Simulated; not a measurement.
Level of theory: DFT PBE, scalar-relativistic, plane waves, PAW. All cells share a 420 eV cutoff and Γ-centred k meshes spaced at most about 0.3 Å⁻¹ (about 0.25 or finer for metals, 2π included). No spin polarisation.

All energies are static (0 K, no zero-point motion).

**Question.** Order these relaxed structures of Ge₂Sb by energy, lowest first, with the energy over the lowest of them.
A.

```
Ge Sb
1.0
     3.28682    0.00000    0.00000
    -1.64341    2.84647    0.00000
     0.00000    0.00000    7.27614
Ge Sb
2 1
Direct
  0.33333 0.66667 0.64021
  0.66667 0.33333 0.35979
  0.00000 0.00000 0.00000
```

B.

```
Ge Sb
1.0
     3.76556    0.00000    0.00000
     0.00000    3.76556    0.00000
     0.00000    0.00000    5.50651
Ge Sb
2 1
Direct
  0.50000 0.50000 0.25559
  0.50000 0.50000 0.74441
  0.00000 0.00000 0.00000
```

**Answer.** A (0 meV/atom), B (10 meV/atom). Forms: A P-3m1; B P4/mmm. Counting all near atoms (for each partner element, those within 1.25 times its shortest distance or 1.15 times the sum of covalent radii, where it is the nearest in units of that sum or under 1.3; the shortest distance is added where it is long for a bond): A has Ge 12, Sb 12 from 3.2 Å; B has Ge 6, Sb 8. Both come from invented guesses. The lowest form computed isn't among them: it has space group P-3m1 (No. 164), 23.1 Å³/atom and lies 158 meV/atom below the best shown. Even the lowest of the cells shown lies +0.34 eV/atom against the elements.

The k mesh leaves some 4 meV/atom of noise in the energy of each metallic cell. These runs have no spin–orbit coupling, which can matter for Sb. Cells relaxed within their symmetry can be saddle points. Some structure types and database cells were kept out of the candidates from the start, so a known form may be missing.
